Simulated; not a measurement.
Self-consistent states of Sr7GdO8 from different starts

The cell (16 atoms) is Sr7GdO8 as a cell of a measured crystal with one cation replaced (not relaxed). One Sr of COD entry 7102430 is replaced by Gd, with no charge compensation. All atoms are displaced slightly at random.

```xyz
16
Lattice="0.0000 5.1432 5.1432 5.1432 0.0000 5.1432 5.1432 5.1432 0.0000" Properties=species:S:1:pos:R:3 pbc="T T T"
Sr    5.2032    5.1286    0.0813
Sr    7.6614    7.6851   10.2512
Gd    7.6266    5.1326    2.5327
Sr    5.2164    7.6943    7.6738
Sr    0.0535    2.5138    2.5573
Sr    2.6142    5.0813    2.6195
Sr    7.6827    7.7101    5.2342
Sr    5.2121    5.1870    5.1693
O     2.6805    2.5607    2.6315
O     5.1485    5.1508    2.5565
O     5.1736    2.5034    5.0954
O     7.6640    5.1350    5.1380
O     2.5447    5.1474    5.1512
O     5.0423    7.7847    5.1572
O     5.1575    5.2146    7.6633
O     7.7260    7.7250    7.7789
```

Numbers behind element symbols give the atom's place in this list.

These are results of DFT, PBE+U, PAW, plane waves, scalar-relativistic, not measurements.

```json
{
  "Hubbard term (Dudarev form)": "U − J = 4.6 eV on Gd f, on Löwdin-orthonormalised all-electron atomic orbitals",
  "Plane-wave cutoff": "420 eV",
  "k-point mesh": "2×2×2 (Γ-centred)",
  "Occupations": "Fermi–Dirac smearing, 0.01 eV",
  "Valence electrons": "136"
}
```

Site moments are integrals over atomic spheres and don't add up to the total.

A static U favours moments and orbital order; the result depends on U and need not be the measured state. With one magnetic atom in the cell its copies can only be parallel; orders in a larger cell may lie lower.

Command:
```sh
dft run input.yaml --threads 4 --pin off --max-ram 9216MiB --backend cpu --events-out ev --progress --plain --runs-dir out
```

Machine: 4 threads of Arm Neoverse V1, with other jobs on the host.

In a plain SCF nothing is tried after convergence. The default search lets the program follow hints of a lower state (another filling of open shells, a soft direction), where it sees any. The standard search can try other orders and fillings too, with no guarantee of the lowest state. With a search on, the program may also reshape the start on open shells.

State 1 (lowest found): spin-polarised, site moments Gd3 6.98 μB, total 7.25 μB per cell, no gap on the k-mesh; pressure 0.5 GPa. Reached from:
- whole orbital fillings typed, random choice 1 of orbitals (Gd3 7 up 1 down), symmetry off, plain SCF [spin density started apart from these, at Gd3 7.00 μB]: 18 iterations, 12 s
- whole orbital fillings typed, random choice 3 of orbitals (Gd3 7 up 0 down), symmetry off, plain SCF [spin density started apart from these, at Gd3 7.00 μB]: 13 iterations, 9.2 s
- usual moment scaled by 0.1, plain SCF [Gd3 0.70 μB]: 86 iterations, 290 s
- spin on, no moments given (the program may seed its own), plain SCF: 50 iterations, 25 s
- whole orbital fillings typed, random choice 2 of orbitals (Gd3 6 up 0 down), symmetry off, plain SCF [spin density started apart from these, at Gd3 7.00 μB]: 15 iterations, 10 s
- usual moment, plain SCF [Gd3 7.00 μB]: 14 iterations, 9.5 s
- usual moment, default search for lower states [Gd3 7.00 μB]: 14 iterations, 11 s
- the moments in brackets, standard search for lower states [Gd3 7.00 μB]: 14 iterations, 11 s
- usual moment times 0.5, plain SCF [Gd3 3.50 μB]: 18 iterations, 12 s

State 2, 471 meV/atom higher: non-magnetic (no spin polarisation), a gap of 0.58 eV on the k-mesh; pressure 2.5 GPa. Reached from:
- no spin polarisation: 105 iterations, 330 s

The 10 converged runs end in 2 distinct states. Switching spin polarisation off costs 471 meV/atom. The search isn't exhaustive: larger magnetic cells and non-collinear orders weren't tried.
